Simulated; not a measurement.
## YBeGe, settings compared

Launch command:

```bash
dft run input.yaml --threads 1 --pin off --max-ram 2560MiB --backend cpu --events-out ev --progress --plain --runs-dir out
```

Input:

```yaml
crystal:
  lattice:
    - [3.7980199, 0.01608344, 0.00356428]
    - [1.87828233, -4.78579848, -0.06318933]
    - [-0.00507297, -0.07175016, -5.36491044]
  atoms:
    - { symbol: "Y", position: [0.299888, 0.39982, 0.756915] }
    - { symbol: "Y", position: [0.705471, 0.592537, 0.263617] }
    - { symbol: Ge, position: [0.576106, 0.805709, 0.743738] }
    - { symbol: Ge, position: [0.382312, 0.216984, 0.260521] }
    - { symbol: Be, position: [0.992958, 0.992957, 0.015601] }
    - { symbol: Be, position: [0.006447, 0.002109, 0.482456] }
kpoints:
  mp_grid: { grid: [5, 4, 4], shift: [0.5, 0.0, 0.5] }
magnetization:
  spin_polarized: false
scf:
  occupations: { method: fermi_dirac, width: 0.0647 }
hamiltonian:
  pseudopotentials: { kind: paw }
  xc: r2scan
basis:
  ecutwfc: 500
output:
  forces: true
  stress: true
  eigenvalues: true
```

Origin of the cell: a known structure type with other elements, at an estimated volume, so it need not be a known compound.

Output of this run (shortened):

```
SCF iter   1: F=—  HF=-16513.371978 eV  Δρ=6.43e-3  dr2=5.68e-2  dr2_τ=5.74e-2
SCF iter   2: F=—  HF=-16513.530002 eV  Δρ=3.83e-3  dr2=2.27e-2  dr2_τ=2.15e-4  defer=18
SCF iter   3: F=—  HF=-16513.528663 eV  Δρ=1.92e-3  dr2=5.80e-3  dr2_τ=1.68e-4  defer=18
SCF iter   4: F=—  HF=-16513.528546 eV  Δρ=3.80e-4  dr2=1.23e-4  dr2_τ=1.03e-5  defer=18
SCF iter   5: F=—  HF=-16513.528587 eV  Δρ=1.32e-4  dr2=2.40e-5  dr2_τ=8.54e-7  defer=18
SCF iter   6: F=—  HF=-16513.528593 eV  Δρ=3.27e-5  dr2=1.44e-6  dr2_τ=2.47e-8  defer=18
SCF iter   7: F=—  HF=-16513.528593 eV  Δρ=1.79e-5  dr2=2.61e-7  dr2_τ=6.44e-9  defer=18
SCF iter   8: F=-16513.528593 eV  HF=-16513.528593 eV  Δρ=5.82e-6  dr2=4.16e-8  dr2_τ=1.09e-9
SCF 1 converged in 8 iterations: F = -16513.528593 eV  dr2 = 4.16e-8
SCF converged after 8 iterations
Free energy (F): -16513.528593 eV
Harris-Foulkes:  -16513.528593 eV  (|F-HF|=7.45e-9)
Internal energy: -16513.494501 eV  (E = F + TS)
E sigma→0 (E₀):  -16513.511547 eV
Entropy (-TS):   -0.034091 eV (-5.682 meV/atom)
Fermi energy:    11.782641 eV
--- Per-component energies (eV) ---
  E_band       = -367.310306
  E_kinetic    = 887.529262
  E_local      = -5814.918536  (includes V_loc(G=0)·N_el)
  E_nonlocal   = 947.264745
  E_hartree    = 2482.274338
  E_xc         = -519.276306
  E_vxc        = -634.856847  (∫ρ·V_xc dr)
  E_paw        = -9872.144617  (= ΣΔE_a)
  E_vpaw       = -750.914227  (= ΣTr[D̂ρ^β])
  E_aug_tail   = 0.000036  (compensation charges beyond the density's cutoff)
  E_vtau       = 34.040800  (kinetic-family band-sum trace: ∫τ·v_τ [+ j·A + Jᵃ·Aᵃ] dr)
  E_ewald      = -4621.719930
  E_core_change = -2.503493  (= ΣΔE_core)
  E_smearing   = -0.034091  (= −TS)
  Σ components = -16513.528593   (vs F -16513.528593, Δ=0.00e0)
--- Forces (eV/Å), atoms counted from 1 ---
  atom   1  Y     -0.464080     0.902987    -0.260925
  atom   2  Y     -0.251623    -2.138441     0.927045
  atom   3  Ge     0.547745    -1.263499    -0.576135
  atom   4  Ge     0.270755     2.534056     0.152982
  atom   5  Be     0.134557    -0.114542    -0.010794
  atom   6  Be    -0.237362     0.079376    -0.232170
  max |Σ_I F_I| component: 6.40e-5 eV/Å
--- Stress (GPa, compression-positive) ---
        9.656103      -1.787719       0.188588
       -1.787719      18.873307      -0.715122
        0.188588      -0.715122      13.742582
  P = ⅓ Tr σ = 14.0907 GPa (140.907 kbar)
```

The same input was run again with these changes:

1. `scf.convergence.dr2_threshold` default → 1.0e-11
2. `kpoints.mp_grid.grid` [5, 4, 4] → [2, 2, 2]
3. `hamiltonian.hubbard` default → { sites: [{ species: "Y", l: d, u_eff: 4.0 }], double_counting: fll }; `scf.initial_density.chi_scale` default → 0.3
4. `basis.ecutwfc` 500 → "40.4 Ry"; `kpoints.mp_grid.shift` [0.5, 0.0, 0.5] → [0.5, 0.5, 0.5]

| run | end | SCF iterations | P (GPa) | max force component (eV/Å) | gap on mesh (eV) | moment (μB) | ΔE(σ→0) (meV/atom) |
| --- | --- | --- | --- | --- | --- | --- | --- |
| base | converged | 8 | 14.09 | 2.534 | none | – | 0 |
| 1 | converged | 11 | 14.09 | 2.534 | none | – | 0.00 |
| 2 | converged | 8 | 14.19 | 3.349 | – | – | -60.75 |
| 3 | converged | 10 | 19.74 | 2.762 | none | – | – |
| 4 | converged | 8 | 14.15 | 2.584 | none | – | -0.60 |

Energies are compared only where functional, datasets, charge and starting cell are the same.

Not properties of the system: run 2 (too coarse or loose: `kpoints.mp_grid.grid` = [2, 2, 2]).

Caveats of the base run: the k mesh is coarse if the cell is a metal.

The base run ran for 37 s on 1 thread of Arm Neoverse V1, with other jobs on the host, peak memory 0.56 GiB, from the program's own first density.
